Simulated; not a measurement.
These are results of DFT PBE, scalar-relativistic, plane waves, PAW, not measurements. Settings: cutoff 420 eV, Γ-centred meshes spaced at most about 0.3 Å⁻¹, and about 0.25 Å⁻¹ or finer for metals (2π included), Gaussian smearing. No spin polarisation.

Each guess is relaxed in cell and atoms at zero pressure, on a coarse mesh first where it starts far from rest and then on a converged one. The steps can't lower the symmetry of the start, but it can rise. Energies are static (0 K, no zero-point motion).

Two unrelaxed guesses for In2SnTe2:

A.

```
CELL_PARAMETERS angstrom
4.81964 0.00000 0.00000
-2.40982 4.17393 0.00000
0.00000 0.00000 8.71587
ATOMIC_POSITIONS crystal
In 0.33333 0.66667 0.52181
In 0.66667 0.33333 0.52181
Sn 0.00000 0.00000 0.22446
Te 0.33333 0.66667 0.83376
Te 0.66667 0.33333 0.83376
```

B.

```
CELL_PARAMETERS angstrom
5.03851 0.00000 0.00000
0.00000 5.03851 0.00000
0.00000 0.00000 6.97454
ATOMIC_POSITIONS crystal
In 0.00000 0.00000 0.69245
In 0.00000 0.00000 0.30755
Sn 0.50000 0.50000 0.50000
Te 0.00000 0.00000 0.00000
Te 0.50000 0.50000 0.00000
```

Task: Where do they end, and which end is lower?

Result: A ends lower, by 61 meV/atom. A: P6mm at 35.1 Å³/atom → P6mm at 32.3 Å³/atom; B: P4/mmm at 35.4 Å³/atom → P4/mmm at 34.0 Å³/atom. Counting Te atoms around In and Sn (those within 1.25 times the shortest such distance or 1.15 times the sum of covalent radii; a plus sign parts nearer from farther groups; the shortest distance is added where it is long for a bond), the end of A has In 2, Sn 6 from 3.6 Å and the end of B has In 1, Sn 2+8 from 4.6 Å. End of A. Conventional cell: a = 5.418 Å, c = 6.355 Å. In is surrounded by 3 In at 3.13 Å, 2 Te at 3.16–3.19 Å and 3 Sn at 3.43 Å; around Sn lie 6 In at 3.43 Å and 6 Te at 3.60 Å; Te has 3 Te at 3.13 Å, 2 In at 3.16–3.19 Å and 3 Sn at 3.60 Å. End of B. Conventional cell: a = 4.299 Å, c = 9.197 Å. In has 1 Te at 3.06 Å, 1 In at 3.07 Å and 4 Sn at 3.41 Å; around Sn lie 8 In at 3.41 Å; Te on its first site is surrounded by 4 Te at 3.04 Å and 2 In at 3.06 Å; 1 more site not described.

Ends held by symmetry can be saddle points. Neither end is the lowest form computed: that has space group P-3m1 (No. 164) and lies 291 meV/atom below the better end. Even the lowest of the cells shown lies +0.07 eV/atom against the elements. Spin–orbit coupling, which can matter for Te, is left out. Some types were kept out of the candidates beforehand, so the set may lack a known form.
